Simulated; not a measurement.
Zincblende InP, relaxed with r2SCAN. Space group F-43m (No. 216), cubic; conventional cell a = 5.908 Å, 25.77 Å³ an atom. In is surrounded by 4 P at 2.56 Å; P is surrounded by 4 In at 2.56 Å.

The axes x, y and z are those of this cell:
```
In P
1.0
     0.00000    2.95379    2.95379
     2.95379    0.00000    2.95379
     2.95379    2.95379    0.00000
In P
1 1
Direct
  0.00000 0.00000 0.00000
  0.25000 0.25000 0.25000
```

Unstrained: With PBE the gap is 0.586 eV and direct, at Γ. r2SCAN gives a direct gap of 1.026 eV at Γ. With HSE06 the gap is 1.357 eV and direct, at Γ. Meshes: PBE 8×8×8, r2SCAN 8×8×8, HSE06 6×6×6. Strains are changes of length per length. After each strain the atoms were relaxed again with r2SCAN within the symmetry that the strain leaves, so tilts or polar shifts that break it weren't tested; points keep the names that they have in the unstrained zone. The values are computed, spin-unpolarised, and not measurements.

Q: Apply uniaxial -4.95 % along [111], other directions held. How far does the gap move, against the unstrained cell?

A: PBE: the gap goes from 0.586 to 0.603 eV (+0.017 eV); with r2SCAN the top three valence levels at Γ, degenerate before, become 1+2 from the top over 332 meV. r2SCAN: the gap goes from 1.026 to 1.034 eV (+0.008 eV). HSE06: the gap goes from 1.357 to 1.376 eV (+0.019 eV). The r2SCAN energy rises by 26.4 meV an atom.

Q: For epitaxial +4.56 % in the plane normal to [111], how far does the free direction move, and what happens to the gap?

A: The normal strain at zero normal stress is -2.48 %, 0.54 of the in-plane strain with the sign turned. PBE: the gap goes from 0.586 to 0.160 eV (-0.426 eV); it turns from direct (Γ) to indirect (Γ–K (0.06) → Γ); with r2SCAN the top three valence levels at Γ, degenerate before, become 1+2 from the top over 272 meV. r2SCAN: the gap goes from 1.026 to 0.429 eV (-0.597 eV); it turns from direct (Γ) to indirect (Γ–K (0.06) → Γ); least and direct gap lie within 0.04 eV, so its kind isn't settled. HSE06: the gap goes from 1.357 to 0.718 eV (-0.639 eV).

Q: Apply uniaxial -0.33 % along z, other directions held. How far does the gap move, against the unstrained cell?

A: PBE: the gap goes from 0.586 to 0.593 eV (+0.007 eV); with r2SCAN the top three valence levels at Γ, degenerate before, become 1+2 from the top over 16 meV. r2SCAN: the gap goes from 1.026 to 1.035 eV (+0.009 eV). HSE06: the gap goes from 1.357 to 1.367 eV (+0.010 eV). The r2SCAN energy rises by 0.1 meV an atom.

No spin-orbit coupling is included; it can move band edges with weight on the heavy atoms by tenths of an eV.

Where an edge lies off the special points, it is a point of the mesh or the k point where a search put PBE's edge or least direct gap, reused for the other functionals, whose own edges may lie a little apart.

The meshes of the hybrids are coarse, so their gaps aren't converged to the digits shown.

The splittings at Γ are without spin-orbit coupling, which regroups them where it is of like size or larger.

Wall times with 2 atoms in the input: PBE single point (4 runs), 2.8 to 3.2 s each; r2SCAN single point (4 runs), 5.7 to 8 s each; HSE06 single point (4 runs), 74 s to 1.9 min each. They ran on 4 threads of Arm Neoverse N1 or Intel Xeon at 2.5 GHz (Skylake/Cascade Lake). Launch command of the longest: `dft run input.yaml --threads 4 --pin off --max-ram 4608MiB --backend cpu --events-out ev --progress --plain --runs-dir out`. Each time covers all that its run computed. The hosts were shared, and the program was a development build.
